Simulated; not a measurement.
Method: DFT PBE, scalar-relativistic, plane waves, PAW. Cutoff 420 eV, Γ-centred meshes of about 0.25 Å⁻¹ or finer for metals and 0.3 Å⁻¹ for insulators (2π included), Gaussian smearing. No spin polarisation.

Temperature and zero-point effects are left out.

Two relaxed structures of Bi5O2:

A.

```
CELL_PARAMETERS angstrom
-3.94339 3.94339 2.83671
3.94339 -3.94339 2.83671
3.94339 3.94339 -2.83671
ATOMIC_POSITIONS crystal
Bi 0.61587 0.21055 0.82642
Bi 0.38413 0.78945 0.17358
Bi 0.78945 0.61587 0.40532
Bi 0.21055 0.38413 0.59468
Bi 0.00000 0.00000 0.00000
O 0.25000 0.75000 0.50000
O 0.75000 0.25000 0.50000
```

B.

```
CELL_PARAMETERS angstrom
3.11478 -1.75424 0.00000
3.11478 1.75424 0.00000
-1.16117 0.00000 15.92622
ATOMIC_POSITIONS crystal
Bi 0.00000 0.00000 0.00000
Bi 0.81995 0.81995 0.21707
Bi 0.18005 0.18005 0.78293
Bi 0.38646 0.38646 0.39393
Bi 0.61354 0.61354 0.60607
O 0.65531 0.65531 0.91860
O 0.34469 0.34469 0.08141
```

**Question.** Which is lower in energy, and by how much?

**Answer.** They are level within the accuracy (4 meV/atom apart, with A the lower in these runs). A has space group I4/m (No. 87), 25.2 Å³/atom and no gap on its mesh; B has space group C2/m (No. 12), 24.9 Å³/atom and no gap. Counting Bi atoms around O (those within 1.25 times the shortest such distance or 1.15 times the sum of covalent radii; a plus sign parts nearer from farther groups), A has O 4 and B has O 3+2. In A, Bi on a site of symmetry m is surrounded by 2 O at 2.37 Å and 12 Bi at 3.45–3.90 Å; around Bi on a site of symmetry 4/m lie 4 Bi at 3.45 Å and 8 Bi at 3.75 Å; around O lie 4 Bi at 2.37 Å and 2 O at 2.84 Å. In B, around Bi on a site of symmetry 2/m lie 6 O at 2.43 Å; Bi on a site of symmetry m is surrounded by 2 O at 2.80 Å, 9 Bi at 3.32–3.72 Å, 1 O at 3.54 Å, 1 Bi at 4.05 Å, 1 O at 4.05 Å and 3 Bi at 4.25–4.36 Å; O has 3 Bi at 2.43 Å and 2 Bi at 2.80 Å; 1 more site not described. Both come from trial cells of a structure search, whose lowest cell (I4/mmm, 25.2 Å³/atom) lies 63 meV/atom below the lower of the two.

For metals, differences of a few meV/atom aren't resolved. Spin–orbit coupling, which can matter for Bi, is left out. In I4/m, C2/m an odd number of electrons in the primitive cell allows no gap without spin; a larger cell or a magnetic state could open one. Cells relaxed within their symmetry can be saddle points. Some types were kept out of the candidates beforehand, so the set may lack a known form.

Time and hardware: 3 of the runs behind this (PBE cell relaxation; inputs of 7 atoms) needed 2.1 to 5.1 min of wall time each, on one thread of Intel Xeon Platinum 8488C (Sapphire Rapids). Launch command: `dft run input.yaml --threads 1 --pin off --max-ram 2560MiB --backend cpu --events-out ev --progress --plain --runs-dir out`. The hosts were shared with other jobs. The program was a development build.
